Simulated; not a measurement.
The numbers come from plane-wave PAW DFT: PBE, no spin polarisation, 420 eV, 4×4×4 Γ-centred k points, fermi-dirac occupations (width 0.1 eV). Nothing was relaxed.

Computed maps in the lattice plane spanned by b (left to right, 7.43 Å, 23 points from zero) and c (bottom to top, 7.43 Å, 23 points from zero), 60° apart, at height 0.250 along a. The fields are smooth PAW ones with compensation charges, not the true ones near nuclei.

Valence density. Digits on a logarithmic scale: 0 up to 0.03 e/Å³, each further digit a factor of 1.6, 9 from 1.3 e/Å³ up:
```
33444321101123444333333
34566653100124666643333
35688875310135788875433
35789998531025799997533
24689689752024799699743
23579809863113589569863
22368999974201468999864
21246899874200146899864
21023577764200014577764
21001345543200001345543
11111122322100000122322
22343321110012222100111
24566542100023444321001
25678875310124677653100
25788887531135789875311
24788778752125799998531
23688417874224799089752
22578747885313589869863
21357888886311368999864
21135788876410246788864
21013567765310023567654
21111234554211112345543
22222222222212222223333
```

ELF. Ten even steps from '0' (0.00) to '9' (0.90):
```
02467510000014775210110
13789984000037999741111
14899999610058999985211
14898899950038999898510
03897469982017997469841
01699537995004898448972
00389988997100689879995
10159999997300268999997
20016899987300026899997
10000378875100000478874
00000002441000000013531
01465200000001331000000
15899862000015777520000
27999998400047899985100
28998899940048999999600
07995139982028998799940
04996003996007998369981
01799201898203899548995
10389965899500699978997
20048999999600158999986
10003799998400013688874
00000147875100000134432
00121000221001210001110
```

Question: The cell is Cs2SeCl6. Which atoms lie within 0.2 Å of this plane, and where (fractions of b and c)?

Answer: Cs at (0.25, 0.25), Cl at (0.76, 0.24), Cl at (0.76, 0.76), Cl at (0.24, 0.76). The whole cell:
```
CELL_PARAMETERS angstrom
0.00000 5.25461 5.25461
5.25461 0.00000 5.25461
5.25461 5.25461 0.00000
ATOMIC_POSITIONS crystal
Se 0.00000 0.00000 0.00000
Cs 0.25000 0.25000 0.25000
Cs 0.75000 0.75000 0.75000
Cl 0.75500 0.24500 0.24500
Cl 0.24500 0.75500 0.24500
Cl 0.24500 0.75500 0.75500
Cl 0.75500 0.24500 0.75500
Cl 0.24500 0.24500 0.75500
Cl 0.75500 0.75500 0.24500
```

Origin: a known structure type with other elements, at an estimated volume, so it need not be a known compound.

Time and hardware: the run behind this (9 atoms in its input) took 49 s of wall time on one thread (processor not recorded). The program was a development build.
